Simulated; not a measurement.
# FeSi2: stress in a strained cell

FeSi2 is deformed so: zz strain of -1 %. What stress and forces result, by LAPW, PAW and all-electron datasets made for the crystal?

Program: an electronic-structure code. Level of theory: DFT PBE, scalar-relativistic. These are calculated values, not measurements.

### 1 The structure to begin with

Symmetry: P4/mmm, No. 123, tetragonal system. The conventional cell has a = 2.684 Å, b = 2.684 Å, c = 5.128 Å, α = 90.00°, β = 90.00°, γ = 90.00°. Fe (site symmetry 4/mmm) has 8 Si at 2.35 Å and 4 Fe at 2.68 Å as nearest neighbours. Around Si (site symmetry 4mm) lie 4 Fe at 2.35 Å and 6 Si at 2.36 to 2.77 Å.

Coordinates:

```
CELL_PARAMETERS angstrom
2.68400 0.00000 0.00000
0.00000 2.68400 0.00000
0.00000 0.00000 5.12800
ATOMIC_POSITIONS crystal
Fe 0.00000 0.00000 0.00000
Si 0.50000 0.50000 0.27000
Si 0.50000 0.50000 0.73000
```

Atoms are numbered in the order of the input: Fe1, Si2, Si3.

### 2 After the deformation

Space group P4/mmm before, P4/mmm after.

### 3 LAPW, all electrons

The input, input.yaml:

```yaml
crystal:
  lattice:
    - [2.684, 0.0, 0.0]
    - [0.0, 2.684, 0.0]
    - [0.0, 0.0, 5.07672]
  atoms:
    - { symbol: Fe, position: [0.0, 0.0, 0.0], spin: 3.0 }
    - { symbol: Si, position: [0.5, 0.5, 0.27] }
    - { symbol: Si, position: [0.5, 0.5, 0.73] }
magnetization:
  spin_polarized: true
kpoints:
  mp_grid: { grid: [14, 14, 7] }
  band_path:
    path:
      - [0.0, 0.0, 0.0]
      - [0.0, 0.5, 0.0]
      - [0.5, 0.5, 0.0]
      - [0.0, 0.0, 0.0]
      - [0.0, 0.0, 0.5]
      - [0.0, 0.5, 0.5]
      - [0.5, 0.5, 0.5]
      - [0.0, 0.0, 0.5]
      - [0.0, 0.5, 0.0]
    npoints: 5
scf:
  occupations: { method: fermi_dirac, width: 0.08 }
hamiltonian:
  xc: pbe
  pseudopotentials: { kind: all_electron, lapw: { basis_error: 0.0005 } }
output:
  forces: true
  stress: true
  eigenvalues: true
```

Launch:

```sh
$ dft run input.yaml --threads 1 --pin off --max-ram 6144MiB --backend cpu --events-out ev --progress --plain --runs-dir out
```

### 4 PAW with frozen cores

The input, input.yaml:

```yaml
crystal:
  lattice:
    - [2.684, 0.0, 0.0]
    - [0.0, 2.684, 0.0]
    - [0.0, 0.0, 5.07672]
  atoms:
    - { symbol: Fe, position: [0.0, 0.0, 0.0], spin: 3.0 }
    - { symbol: Si, position: [0.5, 0.5, 0.27] }
    - { symbol: Si, position: [0.5, 0.5, 0.73] }
magnetization:
  spin_polarized: true
kpoints:
  mp_grid: { grid: [14, 14, 7] }
scf:
  occupations: { method: fermi_dirac, width: 0.08 }
hamiltonian:
  xc: pbe
  pseudopotentials: { kind: paw }
output:
  forces: true
  stress: true
  eigenvalues: true
  efg: { contact_densities: true }
```

### 5 All-electron PAW on datasets made for the crystal

input.yaml, as its differences from that of step 4:

```diff
@@ -17,3 +17,3 @@
   xc: pbe
-  pseudopotentials: { kind: paw }
+  pseudopotentials: { kind: all_electron, datasets: crystal }
 output:
```

(Steps that only read results are left out.)

What does the calculation give? Wanted: pressure; largest shear or deviatoric stress.

**Answer**, as computed:

| quantity | value |
| --- | --- |
| pressure | LAPW 6.00, PAW 5.98, crystal datasets 6.00 GPa |
| largest shear or deviatoric stress (LAPW) | 1.09 GPa |

The largest part of the stress beyond the pressure is 1.09 GPa in size, in the zz component; the atoms are carried along and not relaxed. No run of the undeformed cell stands beside it, so the pressure holds what the given cell had before the change. PAW: stress within 0.03 GPa of LAPW, forces within 1 meV/Å. Crystal datasets: stress within 0.01 GPa of LAPW, forces within 1 meV/Å.

Run times: 3 timed runs behind this (inputs of 3 atoms) needed 24 s to 2.8 min of wall time each, on one thread of Arm Neoverse V1. The hosts were shared, so the times are rough. The program was a development build.
